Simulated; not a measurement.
Levels of theory for SbSCl (Janus 2H monolayer)

All numbers come from a plane-wave code. The calculation is non-magnetic, and the structure need not be a phase that has been made.

Structure: a free-standing Janus 2H monolayer of SbSCl, at its r2SCAN minimum. In-plane lattice: a = 3.803 Å, b = 3.803 Å, γ = 120.0°; thickness between the outer nuclei 3.42 Å. Sb is surrounded by 3 S at 2.67 Å and 3 Cl at 2.91 Å; S is surrounded by 3 Sb at 2.67 Å; Cl is surrounded by 3 Sb at 2.91 Å.

```yaml
crystal:
  lattice:
    - [3.80349, 0.00000, 0.00000]
    - [-1.90175, 3.29392, 0.00000]
    - [0.00000, 0.00000, 30.03914]
  atoms:
    - { symbol: Sb, position: [0.33333, 0.66667, 0.30385] }
    - { symbol: S, position: [0.66667, 0.33333, 0.35449] }
    - { symbol: Cl, position: [0.66667, 0.33333, 0.24048] }
```
Two periodic directions, a and b.

Relaxed lattice by functional, symmetry kept:
```
functional   k mesh  a (Å)  thickness (Å)
       PBE  12×12×1  3.836           3.43
    r2SCAN  12×12×1  3.803           3.42
    PBEsol  12×12×1  3.761           3.42
       LDA  12×12×1  3.718           3.41
     HSE06    6×6×1  3.804           3.38
```

On this one geometry the levels give:
```json
{"level": "LDA", "k mesh": "12×12×1", "gap (eV)": "1.59", "kind": "indirect", "edges": "K–Γ (0.62) → M", "least direct gap (eV)": "2.15", "rough cost": "18 core-seconds"}
{"level": "PBE", "k mesh": "12×12×1", "gap (eV)": "1.67", "kind": "indirect", "edges": "K–Γ (0.60) → M", "least direct gap (eV)": "2.21", "rough cost": "20 core-seconds"}
{"level": "PBE+SOC", "k mesh": "12×12×1", "gap (eV)": "1.63", "kind": "indirect", "edges": "K–Γ (0.62) → M", "least direct gap (eV)": "2.11", "rough cost": "90 core-seconds"}
{"level": "r2SCAN", "k mesh": "12×12×1", "gap (eV)": "1.84", "kind": "indirect", "edges": "K–Γ (0.62) → M", "least direct gap (eV)": "2.39", "rough cost": "40 core-seconds"}
{"level": "r2SCANh", "k mesh": "6×6×1", "gap (eV)": "2.32", "kind": "indirect", "edges": "K–Γ (0.62) → M", "least direct gap (eV)": "2.88", "rough cost": "7 core-minutes"}
{"level": "HSE06", "k mesh": "6×6×1", "gap (eV)": "2.25", "kind": "indirect", "edges": "K–Γ (0.62) → M", "least direct gap (eV)": "2.83", "rough cost": "6 core-minutes"}
{"level": "HSE06+SOC", "k mesh": "6×6×1", "gap (eV)": "2.21", "kind": "indirect", "edges": "K–Γ (0.62) → M", "least direct gap (eV)": "2.72", "rough cost": "26 core-minutes"}
{"level": "PBE0", "k mesh": "6×6×1", "gap (eV)": "2.92", "kind": "indirect", "edges": "K–Γ (0.62) → M", "least direct gap (eV)": "3.51", "rough cost": "6 core-minutes"}
```
PBE: smearing of 0.02 eV; the others have fixed occupations.
Wave cutoffs: 420 eV, 500 eV (r2SCAN, r2SCANh).
Points off the special ones are mesh points or PBE's searched band edges, reused at the other levels. Run but not listed, since they were read on a mesh alone, on too coarse a mesh, or into states of the vacuum: LC-ωPBE.
Costs come from shared machines and give only the order; PBE's includes the band path. The runs had 4 threads of Intel(R) Xeon(R) 6975P-C (Granite Rapids), with other jobs on the host.

The HSE06 gap is indirect, 2.25 eV (K–Γ (0.62 of the way from K) to M), below the direct gap of 2.83 eV at Γ–M (0.50 of the way from Γ). Spin-orbit coupling changes the PBE gap by -0.04 eV, to 1.63 eV. Spin-orbit coupling changes the HSE06 gap by -0.04 eV, to 2.21 eV.

r2SCAN covers 31 % of the step from PBE to HSE06, while HSE06 needs about 9 times r2SCAN's rough cost (on a coarser mesh). Spin-orbit coupling moves the least or the direct gap by up to 0.11 eV, so it has to be included where a tenth of an eV counts. Among these functionals the gap stays indirect.

Only the levels marked +SOC include spin-orbit coupling.

The meshes of the hybrids are coarse, so their gaps aren't converged to the digits shown.

For some runs the program warns that the potential is rough where the density is thin, which bears on empty states near the vacuum.
